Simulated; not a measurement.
Level of theory: DFT PBE, scalar-relativistic, plane waves, PAW, and for the lanthanide a 4f-in-core norm-conserving potential. Settings: cutoff 660 eV, Γ-centred meshes spaced at most about 0.3 Å⁻¹, and about 0.25 Å⁻¹ or finer for metals (2π included), Gaussian smearing. No spin polarisation in the final relaxations.

These are static total energies at zero pressure. All come from trial cells, and lower structures may exist.

Question: Order these relaxed structures of PrBiC by energy, lowest first, with the energy over the lowest of them.
1.

```
CELL_PARAMETERS angstrom
4.26009 0.00000 0.00000
-2.13004 3.68935 0.00000
0.00000 0.00000 4.73104
ATOMIC_POSITIONS crystal
Pr 0.66667 0.33333 0.50000
Bi 0.00000 0.00000 0.00000
C 0.33333 0.66667 0.50000
```

2.

```
CELL_PARAMETERS angstrom
4.50875 0.00000 0.00000
0.00000 4.50875 0.00000
0.00000 0.00000 7.01313
ATOMIC_POSITIONS crystal
Pr 0.00000 0.00000 0.25000
Pr 0.00000 0.00000 0.75000
Bi 0.50000 0.50000 0.00000
Bi 0.50000 0.50000 0.50000
C 0.00000 0.50000 0.00000
C 0.50000 0.00000 0.50000
```

3.

```
CELL_PARAMETERS angstrom
3.83663 0.00000 0.00000
0.00000 3.83663 0.00000
0.00000 0.00000 10.23159
ATOMIC_POSITIONS crystal
Pr 0.00000 0.50000 0.37537
Pr 0.50000 0.00000 0.62463
Bi 0.00000 0.50000 0.84177
Bi 0.50000 0.00000 0.15823
C 0.00000 0.50000 0.62056
C 0.50000 0.00000 0.37944
```

4.

```
CELL_PARAMETERS angstrom
3.78203 0.00000 0.00000
0.00000 3.78203 0.00000
0.00000 0.00000 4.95847
ATOMIC_POSITIONS crystal
Pr 0.00000 0.00000 0.00000
Bi 0.50000 0.50000 0.50000
C 0.50000 0.50000 0.00000
```

Answer: 3 (0 meV/atom), 4 (237 meV/atom), 2 (455 meV/atom), 1 (640 meV/atom). Forms: 3 P4/nmm; 4 P4/mmm; 2 P4_2/mmc; 1 P-6m2. Counting C atoms around Bi and Pr (those within 1.25 times the shortest such distance or 1.15 times the sum of covalent radii, 1.27 where that leaves under three; the shortest distance is added where it exceeds 1.18 times the sum of covalent radii): cell 3 has Pr 5, Bi 1; cell 4 has Pr 4, Bi 2; cell 2 has Pr 4, Bi 2; cell 1 has Pr 3, Bi 6 from 3.4 Å.

Spin–orbit coupling, which can matter for Bi, is left out. Cells relaxed within their symmetry can be saddle points. Some types were kept out of the candidates beforehand, so the set may lack a known form.

The lanthanide is trivalent by construction, without f bands, f moments or other valences.

Timing: 4 of the runs behind this (PBE cell relaxation; inputs of 3 to 6 atoms) took 2.6 to 7.3 min of wall time each, on one thread of Arm Neoverse V1. Launch command: `dft run input.yaml --threads 1 --pin off --max-ram 2560MiB --backend cpu --events-out ev --progress --plain --runs-dir out`. The hosts were shared with other jobs. The program was a development build.
